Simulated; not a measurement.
Relaxing HfRu

These are results of an electronic-structure code, DFT PBE, scalar-relativistic, plane waves, PAW, not measurements. Cutoff 420 eV, Γ-centred k mesh, Gaussian smearing, no spin polarisation in the final step.

HfRu was placed on the nickel arsenide structure type (P6_3/mmc, No. 194), with Hf in place of Ni, Ru in place of As, at a guessed volume.

```
Hf Ru
1.0
     3.73534    0.00000    0.00000
    -1.86767    3.23490    0.00000
     0.00000    0.00000    5.33619
Hf Ru
2 2
Direct
  0.00000 0.00000 0.00000
  0.00000 0.00000 0.50000
  0.33333 0.66667 0.25000
  0.66667 0.33333 0.75000
```

Steps on the 6×6×4 mesh (4 atoms). 12 of 18 steps are shown, and the free energy counts from the last. Trial steps that were taken back and renewals of the plane-wave basis can be among the rows.

```csv
step,ΔF (meV/atom),V (Å³/atom),P (GPa)
1,985.1,16.12,44.14
3,465.3,18.57,9.49
4,374.9,19.13,2.97
6,304.2,18.88,0.03
7,273.6,18.88,2.38
9,211.9,18.89,-0.19
10,151.2,18.59,0.09
12,30.5,17.84,1.50
13,19.6,17.85,-1.27
15,18.0,17.79,-0.04
16,2.2,17.79,1.37
18,0.0,17.85,0.27
```

A final relaxation ran on a 18×18×6 mesh. The relaxed crystal, P6_3/mmc (No. 194):

```cif
data_structure
_symmetry_space_group_name_H-M 'P6_3/mmc'
_symmetry_Int_Tables_number 194
_cell_length_a 3.1804
_cell_length_b 3.1804
_cell_length_c 8.1674
_cell_angle_alpha 90.000
_cell_angle_beta 90.000
_cell_angle_gamma 120.000
_cell_volume 71.55
loop_
_atom_site_label
_atom_site_type_symbol
_atom_site_symmetry_multiplicity
_atom_site_Wyckoff_symbol
_atom_site_fract_x
_atom_site_fract_y
_atom_site_fract_z
_atom_site_occupancy
Hf1 Hf 2 a 0.00000 0.00000 0.00000 1
Ru1 Ru 2 c 0.33333 0.66667 0.25000 1
```

```
Volume per atom          : 17.89 Å³
Density                  : 12.98 g/cm³
Energy over the elements : -0.26 eV/atom
Gap on the 18×18×6 mesh  : 0 eV (a metal)
```

The zero of energy is the elements' standard structures at the same level; no fitted shifts are applied.

The final run used a 18×18×6 mesh on its 4-atom cell and 0.10 eV smearing. The k mesh leaves about 4 meV/atom of noise in metals. Spin–orbit coupling is left out.

A structure relaxed within its symmetry needn't be a true minimum.

Cost: 3 runs of about 3.8 core-minutes in all, on Intel Xeon Platinum 8488C (Sapphire Rapids) (shared hosts).